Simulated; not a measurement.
# Run on NiF2

System: NiF2, 6 atoms in the cell.

Input (lattice in Å, positions in fractions of it)
```yaml
crystal:
  lattice:
    - [4.65, 0, 0]
    - [0, 4.65, 0]
    - [0, 0, 3.084]
  atoms:
    - { symbol: Ni, position: [0, 0, 0], spin: 2 }
    - { symbol: Ni, position: [0.5, 0.5, 0.5], spin: -2 }
    - { symbol: F, position: [0.304, 0.304, 0] }
    - { symbol: F, position: [0.696, 0.696, 0] }
    - { symbol: F, position: [0.804, 0.196, 0.5] }
    - { symbol: F, position: [0.196, 0.804, 0.5] }
kpoints:
  mp_grid: { grid: [4, 4, 6] }
hamiltonian:
  xc: r2scan
  pseudopotentials:
    kind: all_electron
    nuclear_model: point
    lapw: { basis_error: "0.25 meV" }
scf:
  occupations: { method: fermi_dirac, width: 0.05 }
  convergence: { dr2_threshold: "1e-9 eV" }
  max_iter: 300
output:
  forces: true
  stress: true
  eigenvalues: true
magnetization:
  spin_polarized: true
```

Method: development build, r²SCAN, all-electron LAPW, point nucleus.

Output, in brief

- Pressure: -1.06 GPa
- Largest force: 0.048 eV/Å on F3 and F4 and F5 and F6
- Net moment: 0.00 μB
- Gap on the mesh: 3.16 eV
- Electrons in bands: 72
- Irreducible k-points: 28
- CPU time: of the order of 4 core-minutes on a shared host

```tsv
atom	Fx (eV/Å)	Fy (eV/Å)	Fz (eV/Å)	moment (μB)
Ni1	0.000	0.000	0.000	1.76
Ni2	0.000	0.000	0.000	-1.76
F3	-0.034	-0.034	0.000	-0.03
F4	0.034	0.034	0.000	-0.03
F5	-0.034	0.034	0.000	0.03
F6	0.034	-0.034	0.000	0.03
```
Site moments are counted near each atom and needn't add up to the net moment.

Stress tensor in GPa, compression positive:
```
-0.83  0.00  0.00
 0.00 -0.83  0.00
 0.00  0.00 -1.53
```

A gap read on the mesh is an upper bound of this method's gap, since the mesh can miss a band edge. One magnetic order was tried; another may lie lower. Semilocal functionals give gaps that mostly lie well below measured ones.
